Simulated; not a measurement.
**ZrAs: equation of state with PBE**

The system is ZrAs.

```
Zr As
1.0
     3.10380    0.00000    0.00000
    -1.55190    2.68797    0.00000
     0.00000    0.00000    5.40108
Zr As
1 1
Cartesian
  0.0000 0.0000 0.0000
  0.0000 0.0000 2.7005
```

The cell was built by a generator and needn't be a form met in nature.

- Program: an electronic-structure code
- Task: equation of state
- Functional: PBE
- Potentials or basis: built-in PAW
- Cutoff: 420 eV
- Density cutoff: 1680 eV
- k mesh: 10 × 10 × 5
- Occupations: fermi-dirac, width 0.05 eV
- Spin: no spin polarisation

```json
{"Equilibrium volume": "22.54 Å³/atom", "Bulk modulus at fixed shape and positions": "81 GPa", "Pressure derivative of the bulk modulus": "3.8"}
```

Energy against volume, from the lowest point:
```
volume (Å³/atom)  energy (meV/atom)
          21.179              23.20
          21.629              10.07
          22.080               2.51
          22.530               0.00
          22.981               2.09
          23.432               8.37
          23.882              18.43
```

All runs of the series together: 6.2 s on 2 threads of Arm Neoverse V2 (shared host).

Caveat: the cell was scaled at fixed shape and fractional positions, which overstates the stiffness of a crystal with free parameters, most of all of layers and chains.
